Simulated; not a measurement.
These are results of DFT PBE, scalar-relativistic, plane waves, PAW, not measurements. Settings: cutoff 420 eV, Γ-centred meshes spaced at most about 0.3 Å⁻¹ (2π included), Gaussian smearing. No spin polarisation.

Each guess is relaxed in cell and atoms at zero pressure, on a coarse mesh first where it starts far from rest and then on a converged one. The steps can't lower the symmetry of the start, but it can rise. Energies are static (0 K, no zero-point motion).

This guess for PbS isn't its lowest structure:

```yaml
crystal:
  lattice:
    - [3.55098, 0.00000, 0.00000]
    - [-1.77549, 3.07524, 0.00000]
    - [0.00000, 0.00000, 6.66606]
  atoms:
    - { symbol: Pb, position: [0.66667, 0.33333, 0.75000] }
    - { symbol: Pb, position: [0.33333, 0.66667, 0.25000] }
    - { symbol: S, position: [0.00000, 0.00000, 0.00000] }
    - { symbol: S, position: [0.00000, 0.00000, 0.50000] }
```

Task: What does it relax into?

Result: P6_3/mmc at 18.2 Å³/atom → P6_3/mmc (anti-nickel arsenide type) at 27.1 Å³/atom. Conventional cell: a = 4.129 Å, c = 7.356 Å. Pb is surrounded by 6 S at 3.01 Å; around S lie 6 Pb at 3.01 Å.

Space group P6_3/mmc (No. 194). a = 4.129 Å, b = 4.129 Å, c = 7.356 Å, α = 90.00°, β = 90.00°, γ = 120.00°
```json
{"atom": "Pb", "site": "2c", "symmetry": "-6m2", "x": "0.6667", "y": "0.3333", "z": "0.7500"}
{"atom": "S", "site": "2a", "symmetry": "-3m.", "x": "0.0000", "y": "0.0000", "z": "0.0000"}
```

Task: How far does this end lie above the lowest form of PbS relaxed in the same way, and what is that form?

Result: It lies 82 meV/atom above the lowest of the 10 forms computed, a structure that the Crystallography Open Database (COD) lists, of the rock salt type. Space group Fm-3m (No. 225), cubic, a = 6.010 Å. Pb has 6 S at 3.00 Å; S has 6 Pb at 3.00 Å. That form has 27.1 Å³/atom and a gap of 0.49 eV on its mesh; the guess's end has 0.26 eV. Counting S atoms around Pb (those within 1.25 times the shortest such distance or 1.15 times the sum of covalent radii; the shortest distance is added where it is long for a bond), the guess's end and the lowest form both have Pb 6 from 3.0 Å.

Spin–orbit coupling, which can matter for Pb, is left out. Kohn–Sham gaps at this level usually fall short of measured ones. The missing spin–orbit coupling can work the other way here. Some candidate types were left out of the draw beforehand, so a known form may be missing.
